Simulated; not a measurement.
**RaF2 (fluorite): a single-point run**

The task is a single-point run on RaF2 (fluorite). The structure is shown as the input types it.

Method: DFT PBE, spin-orbit coupling, plane waves, PAW.

2 further runs of the same task are left out: 2 that didn't finish.

### 1 The starting structure

Symmetry: Fm-3m, No. 225, cubic system. Conventional cell: a = 6.439 Å, b = 6.439 Å, c = 6.439 Å, α = 90.00°, β = 90.00°, γ = 90.00°. Ra (site symmetry m-3m) is surrounded by 8 F at 2.79 Å. Around F (site symmetry -43m) lie 4 Ra at 2.79 Å.

Structure file:

```cif
data_structure
_symmetry_space_group_name_H-M 'P 1'
_symmetry_Int_Tables_number 1
_cell_length_a 4.5528
_cell_length_b 4.5528
_cell_length_c 4.5528
_cell_angle_alpha 60.000
_cell_angle_beta 60.000
_cell_angle_gamma 60.000
_cell_volume 66.73
loop_
_atom_site_label
_atom_site_type_symbol
_atom_site_fract_x
_atom_site_fract_y
_atom_site_fract_z
_atom_site_occupancy
Ra1 Ra 0.00000 0.00000 0.00000 1
F1 F 0.25000 0.25000 0.25000 1
F2 F 0.75000 0.75000 0.75000 1
```

### 2 The run

input.yaml

```yaml
crystal:
  lattice:
    - [0.0, 3.2193357748, 3.2193357748]
    - [3.2193357748, 0.0, 3.2193357748]
    - [3.2193357748, 3.2193357748, 0.0]
  atoms:
    - { symbol: Ra, position: [0.0, 0.0, 0.0] }
    - { symbol: F, position: [0.25, 0.25, 0.25] }
    - { symbol: F, position: [0.75, 0.75, 0.75] }
basis:
  ecutwfc: 600
  ecutrho_ratio: 5
kpoints:
  mp_grid: { grid: [6, 6, 6] }
hamiltonian:
  xc: pbe
scf:
  occupations: { method: gaussian, width: 0.05 }
  mixing: { algorithm: broyden, beta: 1.0, ndim: 1, preconditioner: none }
  max_iter: 100
output:
  forces: true
  stress: true
magnetization:
  noncollinear: true
  spin_orbit: true
```

Command:

```console
> dft run input.yaml --threads 4 --pin off --max-ram 8192MiB --backend cpu --events-out ev --progress --plain --runs-dir out
```

Q: Will this input give a usable result? If not, why, and what should change?

The program finished normally. That alone doesn't make the input a sound one.

The suspect setting: scf.mixing.algorithm is broyden; scf.mixing.beta is 1.0; scf.mixing.ndim is 1; scf.mixing.preconditioner is none. The risk: mixing too aggressive. Here it converged all the same; such a setting changes the road, not the converged state. Several mixing settings were changed at once, so this run can't tell how much each is to blame.

To check: delete scf.mixing.algorithm, scf.mixing.beta, scf.mixing.ndim and scf.mixing.preconditioner (the default then holds).

Timing: of two timed runs behind this (inputs of 3 atoms), the shorter took 5.5 s of wall time and the longer 5.9 s, on 4 threads of Arm Neoverse V2. Of these: PBE single point with spin-orbit coupling, 5.5 s. The hosts were shared, so the times are rough. The program was a development build.
